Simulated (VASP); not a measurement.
# PtSe2 in VASP: a series of runs, part 2 of 2

VASP 6.6.1.

### Step 3. Relaxation of cell and atoms, r2SCAN+rVV10

This run uses another cell than the first one, of 78.17 Å³/atom, 1.165 times its volume.

INCAR

```
SYSTEM = PtSe2
PREC = Accurate ; ENCUT = 600
EDIFF = 1E-7 ; ISMEAR = 0
SIGMA = 0.03 ; LREAL = .False.
LASPH = .True. ; NELM = 120
ALGO = Normal ; ISIF = 3
LWAVE = .False. ; LCHARG = .False.
METAGGA = R2SCAN ; LMIXTAU = .True.
LUSE_VDW = .True. ; IVDW_NL = 2
BPARAM = 11.95 ; CPARAM = 0.0093
IBRION = 2 ; NSW = 90
EDIFFG = -0.005 ; LATTICE_CONSTRAINTS = .TRUE. .TRUE. .FALSE.
```

KPOINTS

```
Automatic mesh
0
Gamma
  12 12 1
  0 0 0
```

POSCAR

```
PtSe2                                   
1.0
    3.5810838290     -0.0000000000      0.0000000000
   -1.7905419145      3.1013095687      0.0000000000
    0.0000000000      0.0000000000     21.1145639800
  Pt              Se            
     1     2
Direct
     0.0000000000000000    0.0000000000000000    0.5000000000000000
     0.3333333300000021    0.6666666699999979    0.5702413424134388
     0.3333333300000021    0.6666666699999979    0.4297586575865612
```

Potentials or basis: VASP PAW PBE potentials, release 64 (Pt, Se).

On the command line:

```sh
$ cat potpaw_PBE.64/Pt/POTCAR potpaw_PBE.64/Se/POTCAR > POTCAR
$ mpirun -np 1 vasp_std > vasp.out
```

Wall time 2 h (1 thread of AMD EPYC 7R13 (Zen 3), shared host); peak memory 1.1 GiB.

Results (log left out):

- Free energy: -79.2418 eV
- Relaxed volume: 78.18 Å³/atom
- Relaxed cell: a = 3.582 Å, b = 3.582 Å, c = 21.115 Å, α = 90.00°, β = 90.00°, γ = 120.00°
- Space group after relaxing (to 0.05 Å): P-6m2 (No. 187)
- Energy gained by relaxing: -0.2 meV/atom
- Ionic steps: 5
- Band gap on the k mesh: none (metal or under the smearing width)

Forces in eV/Å, atoms in the order of the input:
```
Pt   0.000  0.000  0.000
Se   0.000  0.000  0.003
Se   0.000  0.000 -0.003
```

Step by step:
| step | energy change (eV) | largest force (eV/Å) | pressure (GPa) | volume (Å³) |
| --- | --- | --- | --- | --- |
| 1 | 0.0000 | 0.0056 | 0.04 | 234.50 |
| 2 | 0.0008 | 0.0241 | -0.07 | 235.02 |
| 3 | 0.0007 | 0.0053 | -0.02 | 234.69 |
| 4 | 0.0007 | 0.0014 | -0.01 | 234.62 |
| 5 | 0.0007 | 0.0026 | 0.00 | 234.55 |

Final structure:
```
CELL_PARAMETERS angstrom
3.58151 0.00000 0.00000
-1.79075 3.10167 0.00000
0.00000 0.00000 21.11456
ATOMIC_POSITIONS crystal
Pt 0.00000 0.00000 0.50000
Se 0.33333 0.66667 0.57024
Se 0.33333 0.66667 0.42976
```

Levels at points of the mesh, in eV from the Fermi level:
| k point | band 8 | band 9 | band 10 | band 11 | band 12 | band 13 | band 14 | band 15 |
| --- | --- | --- | --- | --- | --- | --- | --- | --- |
| (0.00, 0.00, 0.00) | -2.82 | -1.78 | 0.64 | 0.64 | 0.86 | 0.86 | 3.21 | 4.67 |
| (0.50, 0.00, 0.00) | -3.17 | -2.91 | -2.18 | -1.66 | 1.15 | 1.46 | 3.31 | 6.27 |

Caveat: the PAW data sets were made with another functional, which shifts forces and pressure a little.

### Step 4. Relaxation of cell and atoms, PBE+D3(BJ)

INCAR

```
PREC = Accurate
ENCUT = 600
EDIFF = 1E-6
ISMEAR = 0
SIGMA = 0.03
LREAL = False
LASPH = True
NELM = 80
ALGO = Normal
ISIF = 3
LWAVE = False
LCHARG = False
GGA = PE
IVDW = 12
IBRION = 2
NSW = 90
EDIFFG = -0.01
LATTICE_CONSTRAINTS = .TRUE. .TRUE. .FALSE.
KPAR = 4
```

KPOINTS

```
regular mesh
0
Gamma
  12 12 1
```

POSCAR

```
PtSe2
1.0
    3.3175241600      0.0000000000      0.0000000000
   -1.6587620800      2.8730602000      0.0000000000
    0.0000000000      0.0000000000     21.1145639800
Pt Se
1 2
Direct
    0.0000000000      0.0000000000      0.5000000000
    0.3333333300      0.6666666700      0.5737539300
    0.3333333300      0.6666666700      0.4262460700
```

On the command line:

```sh
$ cat potpaw_PBE.64/Pt/POTCAR potpaw_PBE.64/Se/POTCAR > POTCAR
$ mpirun -np 4 vasp_std > vasp.out
```

Run time: 6.2 min. Hardware: 4 MPI ranks of Intel Xeon Platinum 8488C (Sapphire Rapids), shared host; peak memory 0.45 GiB.

It converged, with:

```yaml
Free_energy: -13.8501 eV
Relaxed_volume: 78.31 Å³/atom
Relaxed_cell: a = 3.584 Å, b = 3.584 Å, c = 21.115 Å, α = 90.00°, β = 90.00°, γ = 120.00°
Space_group_after_relaxing_to_0.05_Å: P-6m2 (No. 187)
Energy_gained_by_relaxing: 132.1 meV/atom
Ionic_steps: 10
Band_gap_on_the_k_mesh: none (metal or under the smearing width)
Dispersion_energy_per_atom: -0.309 eV
```

The path:
```csv
step,energy change (eV),largest force (eV/Å),pressure (GPa),volume (Å³)
1,0.0000,1.5280,4.57,201.25
2,-0.0779,1.5641,-2.87,243.68
3,-0.3406,0.4269,-0.22,222.06
4,-0.3406,0.3967,-0.15,221.63
5,-0.3568,0.3713,-0.16,224.06
6,-0.3891,0.2163,-0.21,231.41
7,-0.3666,0.1849,-0.20,246.48
8,-0.3951,0.1057,-0.21,235.95
9,-0.3908,0.2282,0.47,232.77
10,-0.3962,0.0018,0.00,234.93
```

Final structure:
```
CELL_PARAMETERS angstrom
3.58436 0.00000 0.00000
-1.79218 3.10414 0.00000
0.00000 0.00000 21.11456
ATOMIC_POSITIONS crystal
Pt 0.00000 0.00000 0.50000
Se 0.33333 0.66667 0.57062
Se 0.33333 0.66667 0.42938
```

Levels at points of the mesh, in eV from the Fermi level:
| k point | band 9 | band 10 | band 11 | band 12 | band 13 | band 14 |
| --- | --- | --- | --- | --- | --- | --- |
| (0.00, 0.00, 0.00) | -1.66 | 0.68 | 0.68 | 0.91 | 0.91 | 2.81 |
| (0.50, 0.00, 0.00) | -2.74 | -1.97 | -1.48 | 1.08 | 1.43 | 3.06 |

Caveat: the volume moved by over 15 % at a fixed basis, so the end points are rough. The run has no spin-orbit coupling, so splittings on Pt are missing.

### Step 5. Relaxation of cell and atoms, PBE+D3(BJ)

This run uses another cell than the first one, of 78.31 Å³/atom, 1.167 times its volume.

INCAR, as its differences from that of step 4:

```diff
@@ -2,3 +2,3 @@
 ENCUT = 600
-EDIFF = 1E-6
+EDIFF = 1E-7
 ISMEAR = 0
@@ -16,3 +16,3 @@
 NSW = 90
-EDIFFG = -0.01
+EDIFFG = -0.005
 LATTICE_CONSTRAINTS = .TRUE. .TRUE. .FALSE.
```

KPOINTS is that of step 4.

POSCAR

```
PtSe2                                   
1.0
    3.5843558710      0.0000000000      0.0000000000
   -1.7921779355      3.1041432402      0.0000000000
    0.0000000000      0.0000000000     21.1145639800
  Pt              Se            
     1     2
Direct
     0.0000000000000000    0.0000000000000000    0.5000000000000000
     0.3333333300000021    0.6666666699999979    0.5706239196034488
     0.3333333300000021    0.6666666699999979    0.4293760803965511
```

On the command line:

```sh
$ cat potpaw_PBE.64/Pt/POTCAR potpaw_PBE.64/Se/POTCAR > POTCAR
$ mpirun -np 4 vasp_std > vasp.out
```

Wall time 3.4 min (4 MPI ranks of Intel Xeon Platinum 8488C (Sapphire Rapids), shared host); peak memory 0.49 GiB.

It converged, with:

```yaml
Free_energy: -13.8518 eV
Relaxed_volume: 78.36 Å³/atom
Relaxed_cell: a = 3.586 Å, b = 3.586 Å, c = 21.115 Å, α = 90.00°, β = 90.00°, γ = 120.00°
Space_group_after_relaxing_to_0.05_Å: P-6m2 (No. 187)
Energy_gained_by_relaxing: 0.0 meV/atom
Ionic_steps: 6
Largest_force_after_relaxing: 0.004 eV/Å
Band_gap_on_the_k_mesh: none (metal or under the smearing width)
Dispersion_energy_per_atom: -0.309 eV
```

Forces on the atoms (eV/Å):
```
Pt   0.000  0.000  0.000
Se   0.000  0.000 -0.004
Se   0.000  0.000  0.004
```

Final structure:
```xyz
3
Lattice="3.5855 0.0000 0.0000 -1.7928 3.1052 0.0000 0.0000 0.0000 21.1146" Properties=species:S:1:pos:R:3 pbc="T T T"
Pt    3.5855    0.0000   10.5573
Se    0.0000    2.0701   12.0480
Se    0.0000    2.0701    9.0666
```

Levels at points of the mesh, in eV from the Fermi level:
| k point | band 9 | band 10 | band 11 | band 12 | band 13 | band 14 |
| --- | --- | --- | --- | --- | --- | --- |
| (0.00, 0.00, 0.00) | -1.66 | 0.67 | 0.67 | 0.91 | 0.91 | 2.80 |
| (0.50, 0.00, 0.00) | -2.74 | -1.97 | -1.48 | 1.08 | 1.42 | 3.06 |

The run has no spin-orbit coupling, so splittings on Pt are missing.

### Step 6. Relaxation of cell and atoms, PBEsol

INCAR

```
SYSTEM = PtSe2
PREC = Accurate
ENCUT = 600
EDIFF = 1E-6
ISMEAR = 0
SIGMA = 0.03
LREAL = .FALSE.
LASPH = .TRUE.
NELM = 80
ALGO = Normal
ISIF = 3
LWAVE = .FALSE.
LCHARG = .FALSE.
GGA = PS
IBRION = 2
NSW = 90
EDIFFG = -0.01
LATTICE_CONSTRAINTS = .TRUE. .TRUE. .FALSE.
```

KPOINTS

```
Automatic mesh
0
G
  12 12 1
  0 0 0
```

POSCAR

```
PtSe2
1.0
    3.3175241600      0.0000000000      0.0000000000
   -1.6587620800      2.8730602000      0.0000000000
    0.0000000000      0.0000000000     21.1145639800
Pt Se
1 2
Direct
    0.0000000000      0.0000000000      0.5000000000
    0.3333333300      0.6666666700      0.5737539300
    0.3333333300      0.6666666700      0.4262460700
```

Potentials or basis: VASP PAW PBE potentials, release 64 (Pt, Se).

On the command line:

```sh
$ cat potpaw_PBE.64/Pt/POTCAR potpaw_PBE.64/Se/POTCAR > POTCAR
$ mpirun -np 1 vasp_std > vasp.out
```

Run time: 10 min. Hardware: 1 thread of Intel Xeon Platinum 8259CL at 2.50GHz (Skylake/Cascade Lake), shared host; peak memory 0.44 GiB.

Results (log left out):

- Free energy: -14.4183 eV
- Relaxed volume: 78.29 Å³/atom
- Relaxed cell: a = 3.584 Å, b = 3.584 Å, c = 21.115 Å, α = 90.00°, β = 90.00°, γ = 120.00°
- Space group after relaxing (to 0.05 Å): P-6m2 (No. 187)
- Energy gained by relaxing: 108.8 meV/atom
- Ionic steps: 11
- Largest force after relaxing: 0.010 eV/Å
- Band gap on the k mesh: none (metal or under the smearing width)

Forces in eV/Å, atoms in the order of the input:
```
Pt   0.000  0.000  0.000
Se   0.000  0.000  0.010
Se   0.000  0.000 -0.010
```

The path:
```
step  energy change (eV)  largest force (eV/Å)  pressure (GPa)  volume (Å³)
   1              0.0000                1.1721            3.80       201.25
   2             -0.0406                1.5810           -2.77       237.34
   3             -0.2438                0.5056           -0.26       218.87
   4             -0.2438                0.4791           -0.18       218.51
   5             -0.2669                0.4617           -0.22       221.42
   6             -0.3149                0.2903           -0.28       230.26
   7             -0.2858                0.1739           -0.26       248.46
   8             -0.3243                0.1273           -0.29       236.44
   9             -0.3119                0.4186            0.79       232.03
  10             -0.3263                0.0175           -0.01       235.21
  11             -0.3265                0.0096            0.00       234.86
```

Final structure:
```
Pt Se
1.0
     3.58383    0.00000    0.00000
    -1.79191    3.10368    0.00000
     0.00000    0.00000   21.11456
Pt Se
1 2
Direct
  0.00000 0.00000 0.50000
  0.33333 0.66667 0.56911
  0.33333 0.66667 0.43089
```

Levels at points of the mesh, in eV from the Fermi level:
```csv
k point,band 9,band 10,band 11,band 12,band 13,band 14
"(0.00, 0.00, 0.00)",-1.60,0.65,0.65,0.91,0.91,2.68
"(0.50, 0.00, 0.00)",-2.75,-2.12,-1.58,1.11,1.46,3.05
```

Caveat: the volume moved by over 15 % at a fixed basis, so the end points are rough; the PAW data sets were made with another functional, which shifts forces and pressure a little.

### Step 7. The runs side by side

| level | gap on the mesh (eV) | relaxed volume (Å³/atom) |
| --- | --- | --- |
| r2SCAN+rVV10 | none | 78.18 |
| PBE+D3(BJ) | none | 78.36 |
| PBEsol | none | 78.29 |

Alike in all rows: task relaxation of cell and atoms; potentials or basis VASP PAW PBE potentials, release 64 (Pt, Se); no spin polarisation; cell relaxed; k mesh 12 × 12 × 1; cutoff (eV) 600; smearing gaussian 0.03 eV.

Caveats: the PAW data sets were made with another functional, which shifts forces and pressure a little (some runs); the volume moved by over 15 % at a fixed basis, so the end points are rough (some runs).

Total energies depend on the potentials used, so only differences within one code and one set of settings carry meaning.
